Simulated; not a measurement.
**How the conductance of W/GaN/W changes with thickness**

How fast does the current through W/GaN/W fall with each added layer? Both electrodes are W bcc(001); the barrier is GaN zinc blende(001) (N and N faces). In the first transport cell, after relaxation, the nearest pair of electrode and barrier is W–N at 2.01 Å, along the normal, at the lower face and W–N at 2.01 Å, along the normal, at the upper one. All share a net of side 3.17 Å, which strains the lower electrode by +0.0 % and the barrier by -1.5 %, against typed lattice constants near PBE's. The first steps treat the bulk electrodes alone.

Method: PBE DFT, plane waves, PAW files, in the first sound run; inputs show where later runs differ.

## Step 1: Starting point

Symmetry: Im-3m, No. 229, cubic system. The conventional cell has a = 3.170 Å, b = 3.170 Å, c = 3.170 Å, α = 90.00°, β = 90.00°, γ = 90.00°. Nearest to W lie 8 W at 2.75 Å.

Coordinates:

```cif
data_structure
_symmetry_space_group_name_H-M 'Im-3m'
_symmetry_Int_Tables_number 229
_cell_length_a 3.1700
_cell_length_b 3.1700
_cell_length_c 3.1700
_cell_angle_alpha 90.000
_cell_angle_beta 90.000
_cell_angle_gamma 90.000
_cell_volume 31.86
loop_
_atom_site_label
_atom_site_type_symbol
_atom_site_symmetry_multiplicity
_atom_site_Wyckoff_symbol
_atom_site_fract_x
_atom_site_fract_y
_atom_site_fract_z
_atom_site_occupancy
W1 W 2 a 0.00000 0.00000 0.00000 1
```

## Step 2: The strained electrode

The electrode is held to the junction's net and relaxed along the normal; its spacing is used for the ideal lead layers.

The input, input.yaml:

```yaml
crystal:
  lattice:
    - [3.17, 0.0, 0.0]
    - [0.0, 3.17, 0.0]
    - [0.0, 0.0, 3.17]
  atoms:
    - { symbol: W, position: [0.0, 0.0, 0.0] }
    - { symbol: W, position: [0.5, 0.5, 0.5] }
kpoints:
  mp_grid: { grid: [10, 10, 10] }
scf:
  occupations: { method: fermi_dirac, width: 0.1 }
  max_iter: 150
hamiltonian:
  xc: pbe
relax:
  f_tol: 0.01
  max_steps: 40
  cell: { fix: [a, b, angles] }
```

The run is started by

```bash
$ dft run input.yaml --threads 4 --pin off --max-ram 12288MiB --backend cpu --events-out ev --progress --plain --runs-dir out
```

Numbers of over 12 decimals in the logs are rounded to 6 here.

What it wrote:

```text
Warning: crystal.symmetry: narrowed to the stabiliser of the fixed cell quantities (relax.cell.fix) — unitary ops 96 → 32. The narrowing is safe, since a smaller group never makes results wrong: the run goes on under it, on as many k-points as the starting group would need, or more. Excluded: 64 operations that would move a fixed cell quantity at a test strain (relax.cell.fix fixes a, b, alpha, beta, gamma). The cell can leave their symmetry as it relaxes.
Engine: dft, aarch64-unknown-linux-gnu
Pseudopotentials: kind: paw
Pseudopotential: W, paw, valence charge 14, recommended cutoff 420 eV (normal), W.paw
Functional definition: PBE
  parameter kappa = 0.804
  parameter beta = 0.066725
  exchange = pbe_x(kappa = kappa, mu = beta*pi^2/3)
  correlation = pbe_c(beta = beta)
Crystal: 2 atoms, lattice volume = 31.855 Å³
Basis set: ecut = 420 eV, 619 PW (Γ), exchange–correlation on 48×48×48 points (8 copies of the dense FFT grid, shifted against one another)
Bands: 18, of which v1, the nominal top of the filled ones, is band 14 counted from 1 (13 counted from 0)
Symmetry: 32 space group operations
k-points: 126 of 1000
Non-local potential: W, projectors of the file, l = 0: 3, l = 1: 2, l = 2: 2, l = 3: 1
PAW form: soft (Blöchl's): semilocal exchange-correlation on the pseudo side does not see the compensation charge
PAW one-centre angular grid: W, 590 points (default); XC on 64 Gauss nodes
Initial density: superposition of atomic densities (neutral atoms: chi_scale 0, normalization atom), corrected by the library's trained network
Initial wavefunctions: pseudopotential atomic-orbital guess
Functional: x = pbe(κ = 0.804, μ = 0.219515), c = pbe(β = 0.066725)
SCF iter   1: F=—  HF=-20769.658189 eV  |F-HF|=—  |Δ(HF+E_count)|=         —  Δρ=1.65e-3  dr2=3.03e-4  ethr=1.77e-3  ⟨swp⟩=5.0  Hψ=9307  notcnv=0
preconditioner: auto → none  [metal: Δε(μ)=0.165 eV  Ē_g=5.609 eV  σ=0.100 eV  W_gap=0.38  n_scr=6 (ndim 8)  ℏωp=22.8 eV  f_vac=0.000  D(μ)=0.81/eV (n_scr^D=6)  sad-step TF]
SCF iter   2: F=—  HF=-20769.659035 eV  |F-HF|=—  |Δ(HF+E_count)|=   8.46e-4  Δρ=1.01e-3  dr2=1.26e-4  ethr=1.08e-6  ⟨swp⟩=2.4  Hψ=5081  notcnv=0
SCF iter   3: F=—  HF=-20769.659093 eV  |F-HF|=—  |Δ(HF+E_count)|=   5.81e-5  Δρ=2.69e-4  dr2=1.21e-5  ethr=4.48e-7  ⟨swp⟩=2.0  Hψ=3899  notcnv=0
SCF iter   4: F=—  HF=-20769.659083 eV  |F-HF|=—  |Δ(HF+E_count)|=   1.02e-5  Δρ=1.07e-4  dr2=1.50e-6  ethr=4.31e-8  ⟨swp⟩=3.0  Hψ=4141  notcnv=0
iter 5 did not close the SCF: its close was put off for the readings that it lacked (scf_convergence_deferred on its scf_iter line)
SCF iter   5: F=-20769.659082 eV  HF=-20769.659082 eV  |F-HF|=1.30e-9  |Δ(HF+E_count)|=   4.22e-7  Δρ=5.40e-6  dr2=4.92e-9  ethr=5.37e-9  ⟨swp⟩=2.1  Hψ=3786  notcnv=0
SCF iter   6: F=-20769.659082 eV  HF=-20769.659082 eV  |F-HF|=2.55e-10  |Δ(HF+E_count)|=  1.56e-10  Δρ=1.63e-6  dr2=3.26e-10  ethr=1.76e-11  ⟨swp⟩=1.7  Hψ=6970  notcnv=0
SCF 1 converged in 6 iterations: F = -20769.659082 eV  dr2 = 3.26e-10
  greatest PAW one-centre occupation: 1.000 electrons in one spin orbital (limit 2), on the W atom at site 1 (counted from 0), in its partial waves of l = 0
relax step   1: F+E_penalty+E_count = -20769.65908245 eV  Δ(F+E_penalty+E_count) = +0.000e0 eV  max|allowed force component| = 8.875e-30 eV/Å  Δτ_max = 0.0000 Å  P = +4.091 GPa  Ω = 31.855 Å³  fix = [a, b, alpha, beta, gamma]  reactions: a +4.091, b +4.091 GPa  (6 SCF iters, dr2 threshold 1.00e-7 eV, accepted)
Crystal: 2 atoms, lattice volume = 32.844 Å³
Basis set: ecut = 420 eV, 643 PW (Γ), exchange–correlation on 48×48×48 points (8 copies of the dense FFT grid, shifted against one another)
Initial density: handed on by an earlier stage of this run
Initial wavefunctions: those handed on with the density
iter 1 solved again at ethr=4.33e-6 eV; its pass at ethr=3.10e-3 eV (dr2=1.21e-3 eV) is discarded
SCF iter   1: F=—  HF=-20769.634556 eV  |F-HF|=—  |Δ(HF+E_count)|=         —  Δρ=3.27e-3  dr2=1.28e-3  ethr=4.33e-6  ⟨swp⟩=2.6  Hψ=14407  notcnv=0
preconditioner: auto → none  [metal: Δε(μ)=0.021 eV  Ē_g=5.422 eV  σ=0.100 eV  W_gap=0.05  n_scr=6 (ndim 8)  ℏωp=22.4 eV  f_vac=0.000  D(μ)=0.90/eV (n_scr^D=6)]
SCF iter   2: F=—  HF=-20769.634516 eV  |F-HF|=—  |Δ(HF+E_count)|=   3.99e-5  Δρ=1.55e-3  dr2=2.61e-4  ethr=4.33e-6  ⟨swp⟩=1.0  Hψ=2270  notcnv=0
SCF iter   3: F=—  HF=-20769.634553 eV  |F-HF|=—  |Δ(HF+E_count)|=   3.77e-5  Δρ=1.40e-4  dr2=2.20e-6  ethr=9.33e-7  ⟨swp⟩=1.0  Hψ=2270  notcnv=0
SCF iter   4: F=—  HF=-20769.634553 eV  |F-HF|=—  |Δ(HF+E_count)|=   5.63e-7  Δρ=1.26e-5  dr2=3.06e-8  ethr=7.87e-9  ⟨swp⟩=2.7  Hψ=3701  notcnv=0
iter 5 did not close the SCF: its close was put off for the readings that it lacked (scf_convergence_deferred on its scf_iter line)
SCF iter   5: F=-20769.634553 eV  HF=-20769.634553 eV  |F-HF|=7.02e-10  |Δ(HF+E_count)|=   8.73e-9  Δρ=4.30e-6  dr2=1.39e-9  ethr=1.09e-10  ⟨swp⟩=2.0  Hψ=3825  notcnv=0
SCF iter   6: F=-20769.634553 eV  HF=-20769.634553 eV  |F-HF|=1.82e-11  |Δ(HF+E_count)|=  7.46e-10  Δρ=5.54e-7  dr2=2.42e-11  ethr=4.98e-12  ⟨swp⟩=1.1  Hψ=5207  notcnv=0
SCF 2 converged in 6 iterations: F = -20769.634553 eV  dr2 = 2.42e-11
relax step   2: F+E_penalty+E_count = -20769.63455280 eV  Δ(F+E_penalty+E_count) = +2.453e-2 eV  max|allowed force component| = 1.578e-30 eV/Å  Δτ_max = 0.0000 Å  P = -4.963 GPa  Ω = 32.844 Å³  energy of the carried Pulay correction = -4.625e-4 eV  fix = [a, b, alpha, beta, gamma]  (6 SCF iters, dr2 threshold 2.00e-7 eV, rejected (line search))
Crystal: 2 atoms, lattice volume = 32.119 Å³
iter 1 solved again at ethr=2.24e-6 eV; its pass at ethr=3.10e-3 eV (dr2=6.28e-4 eV) is discarded
SCF iter   1: F=—  HF=-20769.661980 eV  |F-HF|=—  |Δ(HF+E_count)|=         —  Δρ=2.39e-3  dr2=6.54e-4  ethr=2.24e-6  ⟨swp⟩=2.5  Hψ=14236  notcnv=0
preconditioner: auto → none  [metal: Δε(μ)=0.132 eV  Ē_g=5.560 eV  σ=0.100 eV  W_gap=0.31  n_scr=6 (ndim 8)  ℏωp=22.7 eV  f_vac=0.000  D(μ)=0.81/eV (n_scr^D=6)]
SCF iter   2: F=—  HF=-20769.661961 eV  |F-HF|=—  |Δ(HF+E_count)|=   1.88e-5  Δρ=1.14e-3  dr2=1.35e-4  ethr=2.24e-6  ⟨swp⟩=1.0  Hψ=2270  notcnv=0
SCF iter   3: F=—  HF=-20769.661980 eV  |F-HF|=—  |Δ(HF+E_count)|=   1.92e-5  Δρ=9.92e-5  dr2=1.05e-6  ethr=4.80e-7  ⟨swp⟩=1.0  Hψ=2270  notcnv=0
SCF iter   4: F=—  HF=-20769.661979 eV  |F-HF|=—  |Δ(HF+E_count)|=   1.59e-6  Δρ=9.46e-6  dr2=1.46e-8  ethr=3.74e-9  ⟨swp⟩=2.6  Hψ=3736  notcnv=0
SCF iter   5: F=—  HF=-20769.661979 eV  |F-HF|=—  |Δ(HF+E_count)|=   3.00e-9  Δρ=3.26e-6  dr2=7.42e-10  ethr=5.21e-11  ⟨swp⟩=2.0  Hψ=3839  notcnv=0
SCF iter   6: F=-20769.661979 eV  HF=-20769.661979 eV  |F-HF|=7.28e-12  |Δ(HF+E_count)|=  4.40e-10  Δρ=3.38e-7  dr2=8.27e-12  ethr=1.00e-12  ⟨swp⟩=5.0  Hψ=10901  notcnv=0
SCF 3 converged in 6 iterations: F = -20769.661979 eV  dr2 = 8.27e-12
relax step   3: F+E_penalty+E_count = -20769.66197866 eV  Δ(F+E_penalty+E_count) = -2.896e-3 eV  max|allowed force component| = 1.972e-31 eV/Å  Δτ_max = 0.0000 Å  P = +1.497 GPa  Ω = 32.119 Å³  energy of the carried Pulay correction = -1.248e-4 eV  fix = [a, b, alpha, beta, gamma]  reactions: a +2.435, b +2.435 GPa  (6 SCF iters, accepted)
[...]
relax step   4: F+E_penalty+E_count = -20769.66201674 eV  Δ(F+E_penalty+E_count) = -3.808e-5 eV  max|allowed force component| = 3.796e-30 eV/Å  Δτ_max = 0.0000 Å  P = +1.718 GPa  Ω = 32.096 Å³  energy of the carried Pulay correction = -1.140e-4 eV  fix = [a, b, alpha, beta, gamma]  reactions: a +2.577, b +2.577 GPa  (6 SCF iters, dr2 threshold 2.00e-7 eV, accepted)
Initial wavefunctions: pseudopotential atomic-orbital guess (no wavefunctions were taken with the density)
iter 1 solved again at ethr=1.40e-8 eV; its pass at ethr=3.10e-3 eV (dr2=3.92e-6 eV) is discarded
SCF iter   1: F=—  HF=-20769.662138 eV  |F-HF|=—  |Δ(HF+E_count)|=         —  Δρ=2.64e-5  dr2=3.15e-8  ethr=1.40e-8  ⟨swp⟩=3.8  Hψ=16789  notcnv=0
SCF iter   2: F=—  HF=-20769.662135 eV  |F-HF|=—  |Δ(HF+E_count)|=   3.38e-6  Δρ=1.30e-5  dr2=6.95e-9  ethr=1.12e-10  ⟨swp⟩=2.9  Hψ=4211  notcnv=0
SCF iter   3: F=—  HF=-20769.662135 eV  |F-HF|=—  |Δ(HF+E_count)|=   4.70e-9  Δρ=8.39e-7  dr2=7.43e-11  ethr=2.48e-11  ⟨swp⟩=2.9  Hψ=4159  notcnv=0
iter 4 did not close the SCF: its close was put off for the readings that it lacked (scf_convergence_deferred on its scf_iter line)
SCF iter   4: F=-20769.662135 eV  HF=-20769.662135 eV  |F-HF|=3.64e-12  |Δ(HF+E_count)|=  3.64e-11  Δρ=1.92e-7  dr2=3.08e-12  ethr=1.00e-12  ⟨swp⟩=1.5  Hψ=2777  notcnv=0
iter 5 did not close the SCF: its close was put off for the readings that it lacked (scf_convergence_deferred on its scf_iter line)
SCF iter   5: F=-20769.662135 eV  HF=-20769.662135 eV  |F-HF|=3.64e-12  |Δ(HF+E_count)|=  3.64e-12  Δρ=2.84e-8  dr2=9.25e-14  ethr=1.00e-12  ⟨swp⟩=1.0  Hψ=2268  notcnv=0
iter 6 did not close the SCF: its close was put off for the readings that it lacked (scf_convergence_deferred on its scf_iter line)
SCF iter   6: F=-20769.662135 eV  HF=-20769.662135 eV  |F-HF|=7.28e-12  |Δ(HF+E_count)|=  3.64e-12  Δρ=3.89e-9  dr2=1.45e-15  ethr=1.00e-12  ⟨swp⟩=1.0  Hψ=2268  notcnv=0
iter 7 did not close the SCF: its close was put off for the readings that it lacked (scf_convergence_deferred on its scf_iter line)
SCF iter   7: F=-20769.662135 eV  HF=-20769.662135 eV  |F-HF|=1.09e-11  |Δ(HF+E_count)|=  1.09e-11  Δρ=5.91e-10  dr2=1.16e-16  ethr=1.00e-12  ⟨swp⟩=1.0  Hψ=2268  notcnv=0
SCF iter   8: F=-20769.662135 eV  HF=-20769.662135 eV  |F-HF|=3.64e-12  |Δ(HF+E_count)|=  1.82e-11  Δρ=8.17e-11  dr2=1.59e-18  ethr=1.00e-12  ⟨swp⟩=2.2  Hψ=5729  notcnv=0
SCF 5 converged in 8 iterations: F = -20769.662135 eV  dr2 = 1.59e-18
relax step   5: F+E_penalty+E_count = -20769.66213493 eV  Δ(F+E_penalty+E_count) = -1.182e-4 eV  max|allowed force component| = 1.578e-30 eV/Å  Δτ_max = 0.0000 Å  P = +1.717 GPa  Ω = 32.096 Å³  fix = [a, b, alpha, beta, gamma]  reactions: a +2.576, b +2.576 GPa  stress off target by 3.58e-4 GPa on what of the cell is left free  SCF on the basis re-selected at this cell (its energy is not comparable with the rows above)  (8 SCF iters)
basis re-selected at this cell: Δ(F+E_penalty+E_count) = -1.182e-4 eV, ΔP = -0.001 GPa vs the last step (what re-selecting the basis moved, of the pressure what is left beyond the Pulay correction that the steps carried, after the strain that the cell walked since its last selection, with what the two solves' SCF thresholds leave and, on support functions, any second-order correction that the steps lacked; it is no m [...]
SCF converged after 8 iterations
Free energy (F): -20769.662135 eV
Harris-Foulkes:  -20769.662135 eV  (|F-HF|=3.64e-12)
Internal energy: -20769.634300 eV  (E = F + TS)
E sigma→0 (E₀):  -20769.648217 eV
Entropy (-TS):   -0.027835 eV (-13.917 meV/atom)
Fermi energy:    22.295164 eV
--- Per-component energies (eV) ---
  E_band       = -171.309411
  E_kinetic    = 899.528471
  E_local      = -1214.069933  (includes V_loc(G=0)·N_el)
  E_nonlocal   = 0.543098
  E_hartree    = 434.996127
  E_xc         = -533.852014
  E_vxc        = -477.538395  (∫ρ·V_xc dr)
  E_paw        = -17124.812304  (= ΣΔE_a)
  E_vpaw       = -249.764784  (= ΣTr[D̂ρ^β])
  E_aug_tail   = -0.000123  (compensation charges beyond the density's cutoff)
  E_ewald      = -3231.967623
  E_smearing   = -0.027835  (= −TS)
  E_closure    = 0.000000  (closes the sum)
  Σ components = -20769.662135   (vs F -20769.662135, Δ=0.00e0)
--- Forces (eV/Å), atoms counted from 1 ---
  atom   1  W      0.00000000     0.00000000     0.00000000
  atom   2  W      0.00000000     0.00000000    -0.00000000
  max |Σ_I F_I| component: 1.38e-29 eV/Å
--- Stress (GPa, compression-positive) ---
        2.575542       0.000000       0.000000
        0.000000       2.575542       0.000000
        0.000000       0.000000      -0.000358
  P = ⅓ Tr σ = 1.7169 GPa (17.169 kbar)
--- Relaxed structure (4 steps of the walk, 3 accepted, 1 SCFs on fresh bases) ---
  F+E_penalty+E_count = -20769.66213493 eV   max|allowed force component| = 1.578e-30 eV/Å   (the final SCF, on the basis selected at the relaxed cell)
  cell:  # Å, volume = 32.0960 Å³
    - [3.17, 0, 0.0]
    - [0, 3.17, 0.0]
    - [0.0, 0.0, 3.193983]
  atoms:
    - { symbol: W, position: [0.0, 0.0, 0.0] }
    - { symbol: W, position: [0.5, 0.5, 0.500000] }
```

Run time: 4.2 s. Hardware: 4 threads of Arm Neoverse V2, shared host; peak memory 0.36 GiB.

Step by step:

| step | energy less that of the first step (eV) | largest force component (eV/Å) | pressure (GPa) | volume (Å³) |
| --- | --- | --- | --- | --- |
| 1 | 0.0000 | 0.0000 | 4.09 | 31.86 |
| 2 | 0.0245 | 0.0000 | -4.96 | 32.84 |
| 3 | -0.0029 | 0.0000 | 1.50 | 32.12 |
| 4 | -0.0029 | 0.0000 | 1.72 | 32.10 |
| 5* | -0.0031 | 0.0000 | 1.72 | 32.10 |

Relaxation steps marked * repeat the geometry before them on a plane-wave basis chosen anew for their cell, so energy and pressure can jump there. Relaxation step 2 was tried and not accepted.

| cell as run | before | after | change |
| --- | --- | --- | --- |
| a (Å) | 3.170 | 3.170 | +0.0 % |
| b (Å) | 3.170 | 3.170 | +0.0 % |
| c (Å) | 3.170 | 3.194 | +0.8 % |
| volume (Å³/atom) | 15.93 | 16.05 | +0.8 % |

The relaxed structure:

```xyz
2
Lattice="3.1700 0.0000 0.0000 0.0000 3.1700 0.0000 0.0000 0.0000 3.1940" Properties=species:S:1:pos:R:3 pbc="T T T"
W     0.0000    0.0000    0.0000
W     1.5850    1.5850    1.5970
```

Numbers from this step:

- free energy: -20769.6621 eV
- Fermi energy: 22.30 eV
- pressure: 1.717 GPa

The cell grew by 0.8 % in volume.

[end of part 1 of 6]

[Logs are printed without paths, hosts, clocks, repeated set-up lines and the standing remarks that a program may print on its own settings, such as how far it seeks lower states.]

[Hosts, paths, dates, database ids (printed as entryN), source tags and the programs' standing remarks are cut or masked in the printed files.]
